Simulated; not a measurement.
**7 guesses for Te₃O₂ and where they end**

Computed with DFT PBE, scalar-relativistic, plane waves, PAW. All cells share a 420 eV cutoff and Γ-centred k meshes spaced at most about 0.3 Å⁻¹ (about 0.25 or finer for metals, 2π included). No spin polarisation in the final relaxations.

Each guess was relaxed in cell and atoms at zero pressure, within the symmetry of its start. These are static total energies at zero pressure. Coordination counts O atoms around Te (those within 1.25 times the shortest such distance or 1.15 times the sum of covalent radii, 1.27 where that leaves under three; a plus sign parts nearer from farther groups; the shortest distance is added where it exceeds 1.18 times the sum of covalent radii; a slash parts the counts of unlike sites).

| guess | made from | start group | V start (Å³/atom) | end group | V end (Å³/atom) | coordination at the end | gap on mesh (eV) | E over the lowest end (meV/atom) |
| --- | --- | --- | --- | --- | --- | --- | --- | --- |
| 1 | Co3Ge2 type | P-6m2 | 22.2 | P-6m2 | 20.9 | Te 3/3 from 2.6 Å | 0 | 650 |
| 2 | random cell | I4mm | 28.0 | I4mm | 29.7 | Te 1+1/4+4 from 3.4 Å | 0 | 216 |
| 3 | Br2Cl3 type | R-3m | 32.5 | R-3m | 23.5 | Te 2 | 0 | 0 |
| 4 | Ce2O3 type | P321 | 21.8 | P-3m1 | 32.2 | Te 2 | 0 | 224 |
| 5 | random cell | P4/mmm | 51.2 | ? | ? | ? | ? | ? |
| 6 | Ga3Pt2 type | P-3m1 | 22.7 | P-3m1 | 21.7 | Te 1/6 from 2.4 Å | 0 | 212 |
| 7 | random cell | P6/mmm | 23.2 | P6/mmm | 23.9 | Te 4+4 from 3.3 Å | 0 | 540 |

Guess 5 as it starts:

```xyz
5
Lattice="6.7944 0.0000 0.0000 0.0000 6.7944 0.0000 0.0000 0.0000 5.5477" Properties=species:S:1:pos:R:3 pbc="T T T"
Te    0.0000    3.3972    2.7738
Te    3.3972    0.0000    2.7738
Te    3.3972    3.3972    2.7738
O     3.3972    3.3972    4.3455
O     3.3972    3.3972    1.2022
```

Task: Fill in the missing row: what does this guess relax into, and where does it rank?

Result: It ends in space group P4/mmm (No. 123), with a = 5.879 Å, c = 6.448 Å, 44.6 Å³/atom and no gap. It lies 0.97 eV/atom over the lowest end, above guess 1 and so the highest of the set. Counting O atoms around Te, this end has Te 2/4 from 3.5 Å and the lowest (guess 3) has Te 2. This end holds Te–Te nets (shortest 2.94 Å); in the lowest (guess 3) the shortest Te–Te distance is 3.28 Å, near bonding range too.

```
CELL_PARAMETERS angstrom
5.87895 0.00000 0.00000
0.00000 5.87895 0.00000
0.00000 0.00000 6.44759
ATOMIC_POSITIONS crystal
Te 0.00000 0.50000 0.50000
Te 0.50000 0.00000 0.50000
Te 0.50000 0.50000 0.50000
O 0.50000 0.50000 0.78932
O 0.50000 0.50000 0.21068
```

The zero of energy is the elements' standard structures at the same level (O₂ as a molecule); no fitted shifts are applied.

Task: Is the lowest end bound against the elements?

Result: Yes: its formation energy is −0.31 eV/atom. It lies below the elements, which doesn't yet make it stable against other compounds or structures.

For metals, differences of a few meV/atom aren't resolved. Weakly bound directions are ill-defined at this level, which has no dispersion term (P-3m1 at 32.2 Å³/atom, P6/mmm, P-6m2, P4/mmm), and this can change margins and order among such cells. These runs have no spin–orbit coupling, which can matter for Te. A magnetic state wasn't ruled out in cells without spin, among them P-3m1 at 32.2 Å³/atom, P4/mmm. The reference form of Te is held partly by dispersion forces, which this level lacks. Cells relaxed within their symmetry can be saddle points. A lower structure may well exist outside this small set. Some structure types and database cells were kept out of the candidates from the start, so a known form may be missing.

Run times: 7 of the runs behind this (PBE cell relaxation; inputs of 5 atoms) needed 74 s to 8.8 min of wall time each (median 2.7 min), on one thread of Arm Neoverse V1. Launch command: `dft run input.yaml --threads 1 --pin off --max-ram 2560MiB --backend cpu --events-out ev --progress --plain --runs-dir out`. The hosts were shared, and the program was a development build.
